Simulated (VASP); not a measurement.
# SbPt (P1) in VASP: a series of runs

The runs below take SbPt through single point, molecular dynamics, with PBEsol.

Everything below comes from runs of VASP 6.6.1. Logs are shortened: lines on timing, memory, paths and dates and some standing lists are left out, and cuts for length are marked.

## 1. The structure

The typed cell holds 4 atoms: a = 4.217 Å, b = 4.151 Å, c = 5.500 Å, α = 89.68°, β = 89.27°, γ = 59.66°.

The cell was built by a generator and needn't be a form met in nature.

## 2. Single point, PBEsol

INCAR reads:

```
PREC = Accurate
ENCUT = 520
EDIFF = 1E-7
ISMEAR = -5
SIGMA = 0.1
LREAL = False
LASPH = True
NELM = 100
ALGO = Normal
ISIF = 2
LWAVE = False
LCHARG = False
GGA = PS
NBANDS = 23
```

KPOINTS reads:

```
regular mesh
0
Gamma
  4 4 3
```

POSCAR reads:

```
SbPt
1.0
    2.1141140000      3.6486020000      0.0265680000
   -2.0484780000      3.6107070000      0.0113240000
    0.0201960000      0.0289860000      5.5001370000
Pt Sb
2 2
Direct
    0.9645912221      0.0223784973      0.0433775243
    0.9793488525      0.9439855045      0.4448612767
    0.3181677693      0.3429241012      0.2850337448
    0.6179728323      0.8113686426      0.7649434476
```

Potentials or basis: VASP PAW PBE potentials, release 64 (Pt, Sb).

Command:

```console
$ cat potpaw_PBE.64/Pt/POTCAR potpaw_PBE.64/Sb/POTCAR > POTCAR
$ mpirun -np 1 vasp_std > vasp.out
```

OUTCAR:

```text
PREC = Accurate
   ENCUT = 520
   EDIFF = 1E-7
   ISMEAR = -5
   LREAL = False
   LASPH = True
   NELM = 100
   ISIF = 2
   GGA = PS

 ion  position               nearest neighbor table
   1  0.965  0.022  0.043-   2 2.23   4 2.57   3 2.69   3 2.78   3 2.80   4 2.86   4 3.22   2 3.31

   2  0.979  0.944  0.445-   1 2.23   3 2.33   4 2.55   3 2.58   3 2.81   4 3.04   1 3.31   4 3.58

   3  0.318  0.343  0.285-   2 2.33   2 2.58   1 2.69   1 2.78   1 2.80   2 2.81   4 3.26   4 3.44
                             4 3.68
   4  0.618  0.811  0.765-   2 2.55   1 2.57   1 2.86   2 3.04   1 3.22   3 3.26   3 3.44   2 3.58
                             3 3.68

  Warning from LATTYP: Got some problem with cell dimensions!
  Tried to take original basis but could not verify dimensions!
  LATTYP: Found a triclinic cell.
 ALAT       =     9.0281931209
 B/A-ratio  =     1.2124657945
 C/A-ratio  =     0.6092304831
 COS(alpha) =     0.0013641863
 COS(beta)  =     0.6083557324
 COS(gamma) =     0.7796339694

  Lattice vectors:

 A1 = (   6.1908740000,  -3.6017980000,  -5.4962170000)
 A2 = (   8.2595480000,  -7.1835190000,  -0.0074040000)
 A3 = (  -0.0201960000,  -0.0289860000,  -5.5001370000)

Analysis of symmetry for initial positions (statically):
=====================================================================
 Subroutine PRICEL returns:
 Original cell was already a primitive cell.

 Routine SETGRP: Setting up the symmetry group for a
 triclinic supercell.

 Subroutine GETGRP returns: Found  1 space group operations
 (whereof  1 operations were pure point group operations)
 out of a pool of  2 trial point group operations.

The static configuration has the point symmetry C_1 .

Analysis of symmetry for dynamics (positions and initial velocities):
=====================================================================
 Subroutine PRICEL returns:
 Original cell was already a primitive cell.

 Routine SETGRP: Setting up the symmetry group for a
 triclinic supercell.

 Subroutine GETGRP returns: Found  1 space group operations
 (whereof  1 operations were pure point group operations)
 out of a pool of  2 trial point group operations.

The dynamic configuration has the point symmetry C_1 .

 Subroutine INISYM returns: Found  1 space group operations
 (whereof  1 operations are pure point group operations),
 and found     1 'primitive' translations

----------------------------------------------------------------------------------------

                                     Primitive cell

  volume of cell :      83.0901

  direct lattice vectors                    reciprocal lattice vectors
     2.114114000  3.648602000  0.026568000     0.239006286  0.135601462 -0.001592236
    -2.048478000  3.610707000  0.011324000    -0.241509422  0.139937018  0.000149325
     0.020196000  0.028986000  5.500137000    -0.000657268 -0.000943123  0.181821037

  length of vectors
     4.216927841  4.151336579  5.500250457     0.274798647  0.279122182  0.181824671

  position of ions in fractional coordinates (direct lattice)
     0.964591222  0.022378497  0.043377524
     0.979348853  0.943985504  0.444861277
     0.318167769  0.342924101  0.285033745
     0.617972832  0.811368643  0.764943448

  ion indices of the primitive-cell ions
   primitive index   ion index
                 1           1
                 2           2
                 3           3
                 4           4

----------------------------------------------------------------------------------------

 KPOINTS: regular mesh

Automatic generation of k-mesh.
 Grid dimensions read from file:
 generate k-points for:    4    4    3

 Generating k-lattice:

  Cartesian coordinates                     Fractional coordinates (reciprocal lattice)
     0.059751572  0.033900366 -0.000398059     0.250000000 -0.000000000  0.000000000
    -0.060377356  0.034984255  0.000037331    -0.000000000  0.250000000  0.000000000
    -0.000219089 -0.000314374  0.060607012    -0.000000000  0.000000000  0.333333333

  Length of vectors
     0.068699662  0.069780545  0.060608224

  Shift w.r.t. Gamma in fractional coordinates (k-lattice)
     0.000000000  0.000000000  0.000000000

 TETIRR: Found    144 inequivalent tetrahedra from      288

 Subroutine IBZKPT returns following result:
 ===========================================

 Found     26 irreducible k-points:

 Following reciprocal coordinates:
            Coordinates               Weight
  0.000000  0.000000  0.000000      1.000000
  0.250000  0.000000  0.000000      2.000000
  0.500000  0.000000  0.000000      1.000000
 -0.000000  0.250000  0.000000      2.000000
  0.250000  0.250000  0.000000      2.000000
  0.500000  0.250000  0.000000      2.000000
[... 16 lines left out ...]
 -0.000000 -0.250000  0.333333      2.000000
  0.250000 -0.250000  0.333333      2.000000
 [... further k-points ...]
   k-points           NKPTS =     26   k-points in BZ     NKDIM =     26   number of bands    NBANDS=     23
   number of dos      NEDOS =    301   number of ions     NIONS =      4
   total plane-waves  NPLWV =  43008
   dimension x,y,z NGX =    32 NGY =   32 NGZ =   42
   dimension x,y,z NGXF=    64 NGYF=   64 NGZF=   84
   ions per type =               2   2
   NGX,Y,Z   is equivalent  to a cutoff of  12.62, 12.81, 12.69 a.u.
   NGXF,Y,Z  is equivalent  to a cutoff of  25.23, 25.63, 25.39 a.u.
 SYSTEM =  unknown system
   PREC   = accura    normal or accurate (medium, high low for compatibility)
   ISTART =      0    job   : 0-new  1-cont  2-samecut
   ICHARG =      2    charge: 1-file 2-atom 10-const
   ISPIN  =      1    spin polarized calculation?
   LNONCOLLINEAR =      F non collinear calculations
   LSORBIT =      F    spin-orbit coupling
   LASPH  =      T    aspherical Exc in radial PAW
   ENCUT  =  520.0 eV  38.22 Ry    6.18 a.u.   7.84  7.72 10.23*2*pi/ulx,y,z
   NELM   =    100;   NELMIN=  2; NELMDL= -5     # of ELM steps
   EDIFF  = 0.1E-06   stopping-criterion for ELM
   LREAL  =      F    real-space projection
   EDIFFG = 0.1E-05   stopping-criterion for IOM
   NSW    =      0    number of steps for IOM
   IBRION =     -1    ionic relax: 0-MD 1-quasi-New 2-CG
   NFREE  =      0    steps in history (QN), initial steepest desc. (CG)
   ISIF   =      2    stress and relaxation
   ISYM   =      2    0-nonsym 1-usesym 2-fastsym
   POTIM  = 0.5000    time-step for ionic-motion
   TEBEG  =    0.0;   TEEND  =   0.0 temperature during run
   PSTRESS=    0.0 pullay stress
   NELECT =      30.0000    total number of electrons
   NUPDOWN=      -1.0000    fix difference up-down
   EMIN   =  10.00;   EMAX   =-10.00  energy-range for DOS
   EFERMI =   0.00;   METHOD = LEGACY
   ISMEAR =    -5;   SIGMA  =   0.10  broadening in eV -4-tet -1-fermi 0-gaus
   EFERMI_NEDOS =   21; number of points for ismear=-14 and -15
   IALGO  =     38    algorithm
   IMIX   =      4    mixing-type and parameters
     AMIX     =   0.40;   BMIX     =  1.00
     AMIX_MAG =   1.60;   BMIX_MAG =  1.00
  volume/ion in A,a.u.               =      20.77       140.18
  Fermi-wavevector in a.u.,A,eV,Ry     =   1.165732  2.202915 18.489390  1.358932
  Thomas-Fermi vector in A             =   2.302254
   LORBIT       =      0    0 simple, 1 ext, 2 COOP (PROOUT), +10 PAW based schemes
   GGA     = PS    functional components
   LHFCALC =     F    Hartree Fock is set to
   AEXX    =    0.0000 exact exchange contribution
   IVDW    =     0    specifies the selected vdW correction
   LEPSILON=     F    determine dielectric tensor
   LRPA    =     F    only Hartree local field effects (RPA)
 non-spin polarized calculation
 Fermi weights with tetrahedron method with Bloechl corrections
  energy-cutoff  :      520.00
  volume of cell :       83.09
 maximum number of plane-waves:      2258
   NGX = 15   NGY = 15   NGZ = 21

 number of electron      30.0000000 magnetization

 Free energy of the ion-electron system (eV)
  ---------------------------------------------------
  ext. energy  EPLUGINS =         0.00000000
  ---------------------------------------------------
  free energy    TOTEN  =       -21.48710090 eV

  energy without entropy =      -21.48710090  energy(sigma->0) =      -21.48710090

 E-fermi :   9.5683     XC(G=0): -11.3856

 val. band max:        9.5961225622   @ k =   0.2500   0.0000   0.0000
 cond. band min:       9.7135630320   @ k =  -0.2500   0.0000   0.3333
 fundamental gap:      0.1174404699
 Fermi energy:         9.5682581619

 k-point     1 :       0.0000    0.0000    0.0000
  band No.  band energies     occupation
      1      -3.3615      2.00000
      2       0.2431      2.00000
      3       2.6790      2.00000
      4       2.8760      2.00000
      5       3.0589      2.00000
      6       3.5343      2.00000
[... 15 lines left out ...]
     22      16.2932      0.00000
     23      17.2899      0.00000

 k-point     2 :       0.2500    0.0000    0.0000
  band No.  band energies     occupation
      1      -2.6784      2.00000
      2      -0.1255      2.00000
      3       2.6223      2.00000
      4       2.9994      2.00000
      5       3.2714      2.00000
      6       3.6848      2.00000
[... 15 lines left out ...]
     22      16.2088      0.00000
     23      16.6873      0.00000

 k-point     3 :       0.5000    0.0000    0.0000
  band No.  band energies     occupation
      1      -1.4325      2.00000
      2      -0.7151      2.00000
      3       1.7808      2.00000
      4       3.0392      2.00000
      5       3.1464      2.00000
      6       4.8552      2.00000
[... 15 lines left out ...]
     22      16.2585      0.00000
     23      19.2412      0.00000
[... 495 lines left out ...]
 k-point    23 :      -0.0000   -0.2500    0.3333
  band No.  band energies     occupation
      1      -2.2887      2.00000
      2      -0.6816      2.00000
      3       2.5831      2.00000
      4       3.0507      2.00000
      5       3.2948      2.00000
      6       3.8794      2.00000
[... 15 lines left out ...]
     22      17.1442      0.00000
     23      17.7247      0.00000

 k-point    24 :       0.2500   -0.2500    0.3333
  band No.  band energies     occupation
      1      -1.4351      2.00000
      2      -0.4697      2.00000
      3       2.4703      2.00000
      4       3.0130      2.00000
      5       3.3411      2.00000
      6       3.7370      2.00000
[... 15 lines left out ...]
     22      17.1548      0.00000
     23      17.5401      0.00000

 [... further k-points ...]
[... 5 lines left out ...]
  --------------------------------------------------------------------------------------
  -------------------------------------------------------------------------------------
  Total       10.4328121      4.8444278     20.8809732     -2.4524620     -1.0455095     -1.0379168
  in kB      201.1697682     93.4122467    402.6355017    -47.2893789    -20.1599444    -20.0135376
  external PRESSURE =     232.4058389 kB  Pullay stress =       0.0000000 kB

 VOLUME and BASIS-vectors are now :
 -----------------------------------------------------------------------------
  energy-cutoff  :      520.00
  volume of cell :       83.09
      direct lattice vectors                 reciprocal lattice vectors
     2.114114000  3.648602000  0.026568000     0.239006286  0.135601462 -0.001592236
    -2.048478000  3.610707000  0.011324000    -0.241509422  0.139937018  0.000149325
     0.020196000  0.028986000  5.500137000    -0.000657268 -0.000943123  0.181821037

 POSITION                                       TOTAL-FORCE (eV/Angst)
 -----------------------------------------------------------------------------------
      1.99429      3.60147      0.26446        -0.996034      2.383638     -9.612300
      0.14571      6.99460      2.48351        -1.701322      1.939463     10.617402
     -0.02407      2.40733      1.58006         2.210125     -2.165371     -1.812004
     -0.34016      5.20652      4.23290         0.487230     -2.157730      0.806902
 -----------------------------------------------------------------------------------
    total drift:                                0.000411     -0.000202     -0.000296

  FREE ENERGIE OF THE ION-ELECTRON SYSTEM (eV)
  ---------------------------------------------------
  free  energy   TOTEN  =       -21.4871008968 eV

  energy  without entropy=      -21.4871008968  energy(sigma->0) =      -21.48710090
```

It took 26 s on 1 thread of Intel Xeon 6975P-C (Granite Rapids), shared host; peak memory 0.22 GiB.

What came out:

- Free energy: -21.4871 eV
- Pressure: 23.2 GPa
- Largest force: 10.926 eV/Å
- Band gap on the k mesh: none (metal or under the smearing width)

Forces on the atoms (eV/Å):
```
Pt  -0.996  2.384 -9.612
Pt  -1.701  1.939 10.617
Sb   2.210 -2.165 -1.812
Sb   0.487 -2.158  0.807
```

Levels at points of the mesh, in eV from the Fermi level:
| k point | band 12 | band 13 | band 14 | band 15 | band 16 | band 17 | band 18 | band 19 |
| --- | --- | --- | --- | --- | --- | --- | --- | --- |
| (0.00, 0.00, 0.00) | -1.85 | -0.38 | 0.44 | 1.06 | 1.97 | 3.00 | 3.18 | 3.57 |
| (0.50, 0.00, 0.00) | -2.68 | -2.11 | -1.72 | -1.14 | -0.93 | 1.68 | 1.86 | 4.41 |
| (0.00, 0.50, 0.00) | -2.68 | -2.23 | -1.94 | -1.12 | -0.70 | 1.19 | 2.82 | 3.81 |
| (0.50, 0.50, 0.00) | -2.49 | -2.01 | -1.90 | -1.20 | -0.86 | 2.07 | 2.58 | 4.44 |

Caveat: the k mesh is coarse (spacing up to 0.44 Å⁻¹), so the values aren't converged; so large a pressure means that the cell lies far from this level's equilibrium, or that cutoff or potentials fall short; the potentials were made for another functional, which shifts forces and pressure; tetrahedron occupations give inexact forces and stress in metals. The run has no spin-orbit coupling, so splittings on Pt, Sb are missing.

(Continued in part 2 of 2.)
